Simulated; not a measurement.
**Levels of theory for Ga3Sb2N (ordering on zincblende)**

All numbers come from a PAW code. The cell comes from a prototype generator: it can be a known phase or a hypothetical one. No magnetic order is allowed.

Structure: Ga3Sb2N as one 6-atom ordering (Imm2) on the zincblende lattice, at its r2SCAN minimum. Space group Imm2 (No. 44), orthorhombic; conventional cell a = 3.947 Å, b = 11.937 Å, c = 5.539 Å, 21.75 Å³ an atom. N has 4 Ga at 1.94–2.19 Å; Ga has 2 N at 2.19 Å and 2 Sb at 2.66 Å; Sb has 4 Ga at 2.62–2.66 Å; Ga has 1 N at 1.94 Å and 3 Sb at 2.62–2.66 Å.

On this one geometry the levels give:
```json
{"level": "PBE", "k mesh": "8×8×8", "gap (eV)": "none (overlap 0.22)", "kind": "–", "edges": "–", "least direct gap (eV)": "–"}
{"level": "PBE+SOC", "k mesh": "8×8×8", "gap (eV)": "none (overlap 0.26)", "kind": "–", "edges": "–", "least direct gap (eV)": "–"}
{"level": "r2SCAN", "k mesh": "8×8×8", "gap (eV)": "none (overlap 0.26)", "kind": "–", "edges": "–", "least direct gap (eV)": "–"}
```
All runs use a smearing of 0.02 eV.
Wave cutoffs: 420 eV, 500 eV (r2SCAN).
Points off the special ones are mesh points or PBE's searched band edges, reused at the other levels.

With r2SCAN the bands overlap by 0.26 eV (counted from 1, band 37 peaks at Γ–X (0.75 of the way from Γ) and band 38 bottoms out at Λ₀): no gap. With PBE+SOC the bands overlap by 0.26 eV (counted from 1, band 74 peaks at k = (1/8, -3/8, 3/8) and band 75 bottoms out at Σ₀–Γ (0.80 of the way from Σ₀)): no gap.

No level opens a gap, but no hybrid is among them, and semilocal functionals can close a real gap.

Only the levels marked +SOC include spin-orbit coupling.

Overlapping bands make a metal at that level, for which these meshes are coarse; small forces, stresses and energy differences are uncertain. A small overlap in a semilocal functional can be an artefact that a hybrid or GW lifts.

Coordinates of k points refer to the reciprocal vectors of the primitive cell of the runs.

Timing: 5 timed runs behind this (inputs of 6 atoms) took 19 s to 4.3 min of wall time each (median 47 s), on 2 threads of AMD EPYC 7R13 (Zen 3), plus one NVIDIA H100 GPU for one of the runs. Among them: PBE band structure, 31 s on 2 threads; r2SCAN single point, 47 s on 2 threads; r2SCAN relaxation, 4 min on 2 threads; PBE relaxation, 4.3 min on 2 threads. The times give a sense of scale, and aren't a controlled comparison. The hosts were shared, so the times are rough. The program was a development build.
